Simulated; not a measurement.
Two states of NiSb

```xyz
4
Lattice="5.4291 2.7146 2.7146 2.7146 5.4291 2.7146 2.7146 2.7146 5.4291" Properties=species:S:1:pos:R:3 pbc="T T T"
Ni    0.0000    0.0000    0.0000
Ni    5.4291    5.4291    5.4291
Sb    2.7146    2.7146    2.7146
Sb    8.1437    8.1437    8.1437
```

Level: PBE, with U_eff = 6.95 eV on Ni d (all-electron-ortho-atomic projectors); 420 eV; 6×6×6 Γ-centred mesh; gaussian occupations (width 0.0135 eV); the program, fixed geometry.

State A: Ni1 up, Ni2 down (collinear spin). State B: Ni1 up, Ni2 up (collinear spin).

Question: Compare the two self-consistent states.

Answer: State B is lower by 16.2 meV an atom at zero smearing.

```csv
state,free energy (meV/atom),largest moment in a small sphere (μB),net moment (μB/cell),gap on mesh (eV),pressure (GPa),largest force (eV/Å)
A,16.2,0.93,0.00,metal,2.6,0.46
B,0.0,0.90,1.49,metal,2.2,0.00
```

Origin: a known structure type with other elements, at an estimated volume, so it need not be a known compound. Caveats: the k mesh is coarse if the cell is a metal.

Of two timed runs behind this (inputs of 4 atoms), the shorter needed 4.7 min of wall time and the longer 5.9 min, on one thread (processor not recorded). The program was a development build.
